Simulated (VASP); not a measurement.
# A VASP 6.6.1 single-point calculation on GaP

INCAR

```
ISMEAR = -1
LCHARG = .FALSE.
NELM = 120
ISIF = 2
IBRION = -1
LREAL = .FALSE.
LWAVE = .FALSE.
LASPH = .TRUE.
ISPIN = 2
ENCUT = 520
MAGMOM = -1 -1
GGA = PE
NBANDS = 16
NSW = 0
SIGMA = 0.02
PREC = Accurate
EDIFF = 1E-7
```

KPOINTS

```
KPOINTS created by Atomic Simulation Environment
0
Gamma
8 8 8
0 0 0
```

POSCAR

```
Ga P
 1.0000000000000000
    -0.0272539929000000    2.6981453016999999    2.6981453016999999
     2.6981453016999999   -0.0272539929000000    2.6981453016999999
     2.6981453016999999    2.6981453016999999   -0.0272539929000000
 Ga  P
   1   1
Cartesian
 -0.0038521685336809 -0.0038521685336809 -0.0038521685336809
  1.3461113211586810  1.3461113211586810  1.3461113211586806
```

The recommended PBE PAW datasets give the neutral cell 18 valence electrons.

Command

```
mpirun -np 1 vasp_std
```

OSZICAR

```
N       E                     dE             d eps       ncg     rms          rms(c)
DAV:   1     0.813818205007E+02    0.81382E+02   -0.86586E+03  4336   0.159E+03
DAV:   2    -0.268542010042E+01   -0.84067E+02   -0.80069E+02  4784   0.312E+02
DAV:   3    -0.885770148168E+01   -0.61723E+01   -0.61519E+01  5176   0.655E+01
DAV:   4    -0.895558441206E+01   -0.97883E-01   -0.97858E-01  5208   0.890E+00
DAV:   5    -0.895745536833E+01   -0.18710E-02   -0.18709E-02  5280   0.109E+00    0.807E+00
DAV:   6    -0.908967832779E+01   -0.13222E+00   -0.46810E-01  6104   0.108E+01    0.387E+00
DAV:   7    -0.910204562024E+01   -0.12367E-01   -0.94542E-02  4832   0.271E+00    0.212E+00
DAV:   8    -0.910055007046E+01    0.14955E-02   -0.26497E-02  5000   0.119E+00    0.828E-01
DAV:   9    -0.910110814682E+01   -0.55808E-03   -0.28913E-03  4952   0.455E-01    0.354E-01
DAV:  10    -0.910158729257E+01   -0.47915E-03   -0.77286E-04  5112   0.205E-01    0.713E-02
DAV:  11    -0.910166641177E+01   -0.79119E-04   -0.84371E-05  5488   0.107E-01    0.434E-02
DAV:  12    -0.910172031345E+01   -0.53902E-04   -0.26348E-05  5000   0.464E-02    0.189E-02
DAV:  13    -0.910174172712E+01   -0.21414E-04   -0.26243E-05  5112   0.316E-02    0.563E-03
DAV:  14    -0.910174313136E+01   -0.14042E-05   -0.13492E-06  5248   0.113E-02    0.147E-03
DAV:  15    -0.910174327247E+01   -0.14111E-06   -0.19447E-07  4632   0.390E-03    0.818E-04
DAV:  16    -0.910174330608E+01   -0.33605E-07   -0.52187E-08  4296   0.198E-03
   1 F= -.91017433E+01 E0= -.91017433E+01  d E =-.672724E-11  mag=     0.0000
```

Standard output (part)

```
POSCAR found type information on POSCAR GaP
 POSCAR found :  2 types and       2 ions
 LDA part: xc-table for (Slater+PW92), standard interpolation
 POSCAR, INCAR and KPOINTS ok, starting setup
 WAVECAR not read
 entering main loop
```

It converged. Results: pressure 3.8 GPa; magnetic moment of the cell 0.00 μB.

On sound settings PBE gives a gap of 1.49 eV on its mesh and a pressure of 3.8 GPa for the intended cell.

The run took about 94 s on one core of a shared host (Intel Xeon Platinum 8488C) and held 0.21 GiB at most.
